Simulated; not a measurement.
## Polymorphs of GaSi2S2

Level of theory: DFT PBE, scalar-relativistic, plane waves, PAW. Settings: cutoff 420 eV, Γ-centred meshes spaced at most about 0.3 Å⁻¹, and about 0.25 Å⁻¹ or finer for metals (2π included), Gaussian smearing. No spin polarisation.

The zero of energy is the elements' standard structures at the same level; no fitted shifts are applied.

Temperature and zero-point effects are left out. The comparison covers the computed candidates alone. No dispersion correction is applied, so the spacing and binding between layers, chains or molecules are poorly described (P-3m1 at 25.7 Å³/atom, R-3m, P6_3/mmc), and this can change margins and order among such cells. Kohn–Sham gaps at this level usually fall short of measured ones. In P-3m1 at 20.9 Å³/atom, R-3m an odd number of electrons in the primitive cell allows no gap without spin; a larger cell or a magnetic state could open one. The reference form of S is held partly by dispersion forces, which this level lacks.

Invented guesses were relaxed alike, and ends that match in structure were merged. ΔE counts from the first row. Coordination counts S atoms around Ga and Si (those within 1.25 times the shortest such distance or 1.15 times the sum of covalent radii, 1.27 where that leaves under three; the shortest distance is added where it exceeds 1.18 times the sum of covalent radii; a slash parts the counts of unlike sites). The ends were matched against large subsets of the Crystallography Open Database and the Materials Project, so a missing match doesn't prove that a structure is unreported.

```tsv
#	reached from	type and space group	atoms	Å³/atom	coordination	ΔE (meV/atom)	gap on mesh (eV)	in databases
1	a cell proposed by chemical analogy	P-3m1 (No. 164)	5	20.9	Ga 6, Si 1	0	0.00	no match
2	a cell proposed by chemical analogy	P-3m1 (No. 164)	10	25.7	Ga 3, Si 3/4 from 4.1 Å	26	0.66	no match
3	Sb2TeSe2 type (R-3m)	R-3m (No. 166)	5	20.3	Ga 6 from 3.7 Å, Si 3	70	0.00	no match
4	Gd2Co2I type (P6_3/mmc)	P6_3/mmc (No. 194)	10	19.5	Ga 6 from 3.7 Å, Si 3	96	0.00	no match
```

The lowest: Space group P-3m1 (No. 164), trigonal, a = 3.926 Å, c = 7.817 Å. Ga has 6 S at 2.65 Å; Si is surrounded by 1 S at 2.17 Å and 3 Si at 2.39 Å; around S lie 1 Si at 2.17 Å and 3 Ga at 2.65 Å. Its energy over the elements is −0.25 eV/atom. Whether it is stable depends on the other phases of the system, which aren't compared here. An observed structure of this formula, if there is one, may be missing.

```
CELL_PARAMETERS angstrom
3.92564 0.00000 0.00000
-1.96282 3.39970 0.00000
0.00000 0.00000 7.81713
ATOMIC_POSITIONS crystal
Ga 0.00000 0.00000 0.00000
Si 0.66667 0.33333 0.54774
Si 0.33333 0.66667 0.45226
S 0.66667 0.33333 0.82538
S 0.33333 0.66667 0.17462
```

The second: Space group P-3m1 (No. 164), trigonal, a = 3.600 Å, c = 22.940 Å. Around Ga lie 3 S at 2.35 Å and 1 Si at 2.41 Å; Si on its first site has 3 Si at 2.27 Å and 1 Ga at 2.41 Å; Si on its second site is surrounded by 3 S at 2.43 Å; S on its first site has 3 Ga at 2.35 Å; 1 more site not described. The shortest distance is 2.17 Å (Si–S) in the first and 2.27 Å (Si–Si) in the second. The first and the second both hold Si–Si nets. Cells relaxed within their symmetry can be saddle points. Some types were kept out of the candidates beforehand, so the set may lack a known form.
